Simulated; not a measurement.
Method: DFT PBE, scalar-relativistic, plane waves, PAW. Settings: cutoff 420 eV, Γ-centred meshes spaced at most about 0.3 Å⁻¹, and about 0.25 Å⁻¹ or finer for metals (2π included), Gaussian smearing. Spin is collinear.

Each guess is relaxed in cell and atoms at zero pressure, on a coarse mesh first where it starts far from rest and then on a converged one. The steps can't lower the symmetry of the start, but it can rise. Energies are static (0 K, no zero-point motion).

Two unrelaxed guesses for CdO5:

A.

```
CELL_PARAMETERS angstrom
3.46375 0.00000 0.00000
-1.73187 2.99969 0.00000
0.00000 0.00000 6.37299
ATOMIC_POSITIONS crystal
Cd 0.00000 0.00000 0.00000
O 0.00000 0.00000 0.72470
O 0.00000 0.00000 0.27530
O 0.50000 0.00000 0.00000
O 0.00000 0.50000 0.00000
O 0.50000 0.50000 0.00000
```

B.

```
CELL_PARAMETERS angstrom
2.77315 0.00000 0.00000
-1.38657 2.40162 0.00000
0.00000 0.00000 13.87651
ATOMIC_POSITIONS crystal
Cd 0.00000 0.00000 0.00000
O 0.66667 0.33333 0.16976
O 0.00000 0.00000 0.33337
O 0.66667 0.33333 0.50000
O 0.00000 0.00000 0.66663
O 0.66667 0.33333 0.83024
```

Question: Which guess leads to the lower structure, and by how much?

Answer: A ends lower, by 0.74 eV/atom. A: P6/mmm at 11.0 Å³/atom → P6/mmm at 22.4 Å³/atom; B: P-6m2 at 15.4 Å³/atom → P-6m2 at 16.3 Å³/atom. Counting O atoms around Cd (those within 1.25 times the shortest such distance or 1.15 times the sum of covalent radii), the end of A and the end of B both have Cd 6. The end of A holds O–O pairs (shortest 1.22 Å, as in O₂); in the end of B the shortest O–O distance is 2.19 Å. End of A. Conventional cell: a = 4.396 Å, c = 8.047 Å. Around Cd lie 6 O at 2.20 Å; O on a site of symmetry 6mm has 1 O at 1.22 Å; O on a site of symmetry mmm has 4 O at 2.20 Å and 2 Cd at 2.20 Å. End of B. Conventional cell: a = 3.443 Å, c = 9.545 Å. Cd is surrounded by 6 O at 2.27 Å; around O on a site of symmetry 3m lie 1 O at 2.19 Å and 3 Cd at 2.27 Å; O on a second site of symmetry 3m has 4 O at 2.20–2.27 Å (long contacts); 1 more site not described.

Ends held by symmetry can be saddle points. Even the lowest of the cells shown lies +0.52 eV/atom against the elements. Weakly bound directions are ill-defined at this level, which has no dispersion term (P6/mmm, P-6m2), and this can change margins and order among such cells. The magnetic state reached may not be the lowest. Some types were kept out of the candidates beforehand, so the set may lack a known form.
